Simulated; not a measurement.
Structure relaxation of TeW

All numbers below come from DFT PBE, scalar-relativistic, plane waves, PAW. Cutoff 420 eV, Γ-centred k mesh, Gaussian smearing, no spin polarisation in the final step.

The start puts TeW on the rock salt structure type (Fm-3m, No. 225), with Te in place of Na, W in place of Cl, at a guessed volume.

```yaml
crystal:
  lattice:
    - [0.00000, 2.91755, 2.91755]
    - [2.91755, 0.00000, 2.91755]
    - [2.91755, 2.91755, 0.00000]
  atoms:
    - { symbol: Te, position: [0.00000, 0.00000, 0.00000] }
    - { symbol: W, position: [0.50000, 0.50000, 0.50000] }
```

Cell and atoms relax at zero pressure; the relaxation can't lower the symmetry of the start. After a coarse first stage the cell is made exact in the group found at 0.06 Å.

Energies over the elements count from the elements' standard structures at the same level, with no empirical corrections.

Question: What does it relax into?

Answer: It keeps Fm-3m (No. 225). The result has the rock salt structure. Conventional cell: a = 5.594 Å. Te has 6 W at 2.80 Å; W has 6 Te at 2.80 Å.

Space group Fm-3m (No. 225). a = 5.594 Å, b = 5.594 Å, c = 5.594 Å, α = 90.00°, β = 90.00°, γ = 90.00°
| atom | site | symmetry | x | y | z |
| --- | --- | --- | --- | --- | --- |
| Te | 4a | m-3m | 0.0000 | 0.0000 | 0.0000 |
| W | 4b | m-3m | 0.5000 | 0.0000 | 0.0000 |

Question: What are its volume, energy, density and gap?

Answer: The volume per atom is 21.88 Å³. The density is 11.82 g/cm³. The energy over the elements is 1.52 eV/atom and the gap on the 18×18×18 mesh is 0 eV (a metal).

The final run used a 18×18×18 mesh on its 2-atom cell and 0.10 eV smearing. The k mesh leaves about 4 meV/atom of noise in metals. Spin–orbit coupling is left out. A structure relaxed within its symmetry needn't be a true minimum. The steps took of the order of 40 core-seconds in all.